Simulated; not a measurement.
Method: DFT PBE, scalar-relativistic, plane waves, PAW. All cells share a 420 eV cutoff and Γ-centred k meshes spaced at most about 0.3 Å⁻¹ (about 0.25 or finer for metals, 2π included). No spin polarisation.

These are static total energies at zero pressure.

Two relaxed structures of Ca2Zr2N:

A.

```yaml
crystal:
  lattice:
    - [5.97579, 0.00000, 0.00000]
    - [-2.98789, 5.17518, 0.00000]
    - [0.00000, 0.00000, 6.64062]
  atoms:
    - { symbol: Ca, position: [0.33333, 0.66667, 0.00000] }
    - { symbol: Ca, position: [0.66667, 0.33333, 0.00000] }
    - { symbol: Zr, position: [0.00000, 0.00000, 0.78588] }
    - { symbol: Zr, position: [0.00000, 0.00000, 0.21412] }
    - { symbol: N, position: [0.00000, 0.00000, 0.50000] }
```

B.

```yaml
crystal:
  lattice:
    - [-3.32389, 3.32389, 3.49440]
    - [3.32389, -3.32389, 3.49440]
    - [3.32389, 3.32389, -3.49440]
  atoms:
    - { symbol: Ca, position: [0.75000, 0.25000, 0.50000] }
    - { symbol: Ca, position: [0.25000, 0.75000, 0.50000] }
    - { symbol: Zr, position: [0.72608, 0.72608, 0.00000] }
    - { symbol: Zr, position: [0.27392, 0.27392, 0.00000] }
    - { symbol: N, position: [0.00000, 0.00000, 0.00000] }
```

Question: Which would you expect to be lower, and how large is the difference?

Answer: A is lower, by 96 meV/atom. A has space group P6/mmm (No. 191), 41.1 Å³/atom and no gap on its mesh; B has space group I4/mmm (No. 139), 30.9 Å³/atom and no gap. Counting Ca or Zr atoms around N (for each partner element, those within 1.25 times its shortest distance or 1.15 times the sum of covalent radii, where it is the nearest in units of that sum or under 1.3), A and B both have N 2. The lower one is the more open, so pressure narrows the difference. Even the lower one lies +0.49 eV/atom against the reference forms of the elements (uncorrected), so neither is stable at this level. Both come from invented guesses. The lowest form computed isn't among them: it has space group P-3m1 (No. 164), 23.9 Å³/atom and lies 0.99 eV/atom below the best shown.

A magnetic state wasn't ruled out in cells without spin, among them P6/mmm, I4/mmm. Cells relaxed within their symmetry can be saddle points. Some candidate types were left out of the draw beforehand, so a known form may be missing.
